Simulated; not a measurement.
A trial cell of In2PtSe5, before relaxation:

```
In Pt Se
1.0
     3.90000    0.00000    0.00000
    -1.95000    3.37750    0.00000
     0.00000    0.00000   15.05000
In Pt Se
2 1 5
Direct
  0.33333 0.66667 0.62500
  0.66667 0.33333 0.37500
  0.00000 0.00000 0.00000
  0.66667 0.33333 0.08700
  0.33333 0.66667 0.91300
  0.66667 0.33333 0.72000
  0.33333 0.66667 0.28000
  0.00000 0.00000 0.50000
```

Computed with an electronic-structure code, DFT PBE, scalar-relativistic, plane waves, PAW. Cutoff 420 eV, Gaussian smearing, Γ-centred meshes. Cell and atoms relax first on a coarse mesh, the cell is then made exact in the group found at 0.06 to 0.08 Å, and last on a converged mesh; the steps can't lower the symmetry of their start. No spin polarisation.

A guess keeps its type if space group and coordination stay and the shape of the cell changes little (axis ratios within about 15 %, angles within 6°); the volume may change.

Question: Does it keep its structure type, or change into something else?

Answer: It keeps its type. The symmetry stays P-3m1 (No. 164). The volume per atom grows by 10.4 %, from 24.8 to 27.4 Å³. The shortest distance goes from 2.60 Å (Pt–Se) to 2.56 Å (Pt–Se). The ratio c/a of the conventional cell changes by a factor of 1.10. Counting neighbours within 15 % of an atom's shortest distance, the start has In 6, Pt 6, Se 3/6 and the end In 6, Pt 6, Se 3/6.

Formation energies are uncorrected and refer to the elements' standard structures at the same level.

Question: At what energy does it end?

Answer: −0.43 eV/atom. Whether it is stable depends on the other phases of the system, which aren't compared here.

The last run used a 12×12×2 mesh (in the run's order of axes) for its 8-atom cell and Gaussian smearing of 0.10 eV. No dispersion correction is applied, so the spacing and binding between layers, chains or molecules are poorly described. Spin–orbit coupling, which can matter for Pt, is left out. The reference form of Se is held partly by dispersion forces, which this level lacks. A later test with randomly moved atoms ended 7 meV/atom lower on a coarse mesh, in P1 at a loose tolerance, which is no clear verdict on its stability.

In counts of neighbours, a slash parts the counts of unlike sites.

Wall times with 8 atoms in the input, where recorded: PBE single point (2 runs), 22 s each; PBE cell relaxation (3 runs), 9.6 s to 4 min each. They ran on one thread of Intel Xeon 6975P-C (Granite Rapids). Launch command: `dft run input.yaml --threads 1 --pin off --max-ram 2560MiB --backend cpu --events-out ev --progress --plain --runs-dir out`. The times give a sense of scale, and aren't a controlled comparison. The hosts were shared, so the times are rough. The program was a development build.
